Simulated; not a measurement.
# Kick test of a cell of SmH3

The structure comes from a generated guess, relaxed at this level; another structure or a mixture of phases may lie lower.

The calculation used DFT PBE, scalar-relativistic, plane waves, PAW, and for the lanthanide a 4f-in-core norm-conserving potential. Plane waves to 690 eV, a k mesh through Γ of 8×8×8 on the computed 8-atom cell and Gaussian smearing (0.01 eV); no spin polarisation.

The cell below (8 atoms, space group Pm-3n (No. 223)) is relaxed within its symmetry.

```yaml
crystal:
  lattice:
    - [4.24232, 0.00000, 0.00000]
    - [0.00000, 4.24232, 0.00000]
    - [0.00000, 0.00000, 4.24232]
  atoms:
    - { symbol: Sm, position: [0.00000, 0.00000, 0.00000] }
    - { symbol: Sm, position: [0.50000, 0.50000, 0.50000] }
    - { symbol: H, position: [0.25000, 0.50000, 0.00000] }
    - { symbol: H, position: [0.75000, 0.50000, 0.00000] }
    - { symbol: H, position: [0.00000, 0.25000, 0.50000] }
    - { symbol: H, position: [0.00000, 0.75000, 0.50000] }
    - { symbol: H, position: [0.50000, 0.00000, 0.25000] }
    - { symbol: H, position: [0.50000, 0.00000, 0.75000] }
```

For the test it was strained at random (σ = 1.5 % a component), the atoms were moved at random (σ = 0.05 Å), and all was relaxed again on a coarse 6×6×6 mesh (in the run’s order of axes) with 0.20 eV smearing, with no symmetry imposed.

Q: What happens?

A: It returns, within 1 meV/atom of the unmoved cell on that mesh and with the same symmetry when read at 0.1 Å (P4_2mc at 0.01 Å, so small strains and shifts remain). No instability shows in this cell; modes of other wave vectors, which need another repeat, aren't tested.

The lanthanide is trivalent by construction, without f bands, f moments or other valences.

Wall times with 8 atoms in the input, where recorded: PBE single point, 4.6 s; PBE cell relaxation (2 runs), 49 s to 2.9 min each. They ran on one thread of Intel Xeon at 2.7 GHz. Launch command: `dft run input.yaml --threads 1 --pin off --max-ram 2560MiB --backend cpu --events-out ev --progress --plain --runs-dir out`. This isn't a like-for-like benchmark. The hosts were shared with other jobs. The program was a development build.
